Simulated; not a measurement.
**What DFT gives for CdGa2Se4**

```
Ga Cd Se
1.0
     0.00000    5.83767    0.00000
     5.83767    0.00000    0.00000
     2.91883    2.91883   -5.27337
Ga Cd Se
2 1 4
Direct
  0.50000 0.50000 0.00000
  0.75000 0.25000 0.50000
  0.00000 0.00000 0.00000
  0.40000 0.41000 0.72000
  0.59000 0.12000 0.28000
  0.88000 0.87000 0.72000
  0.13000 0.60000 0.28000
```

Level: PBE, no spin polarisation; 420 eV; 5×5×5 Γ-centred mesh; fermi-dirac occupations (width 0.1 eV); the program, fixed geometry.

**Electronic structure.** The gap is 1.47 eV, direct at the points sampled.
**Forces.** The largest is on Se4 (and as large on other atoms): 0.29 eV/Å, components (0.28, -0.08, -0.02). It makes 146° with the line to a nearest neighbour, Ga2 at 2.41 Å, pointing away from it.
**Contacts.** Ga–Se at 2.41 Å: least valence density 0.51 e/Å³ and ELF 0.52 there. Cd–Se at 2.64 Å: least valence density 0.38 e/Å³ and ELF 0.27 there. Both are smooth PAW fields, read partly inside the augmentation spheres.
**Band edges.** Within 0.7 eV of the edges, the states project mainly on Se p (91 %) below the gap and on Se p (31 %), Cd s (23 %) and Ga s (23 %) above it.

Origin: a known structure type with other elements, at an estimated volume, so it need not be a known compound.

The run behind this (7 atoms in its input) took 61 s of wall time on one thread (processor not recorded). The program was a development build.
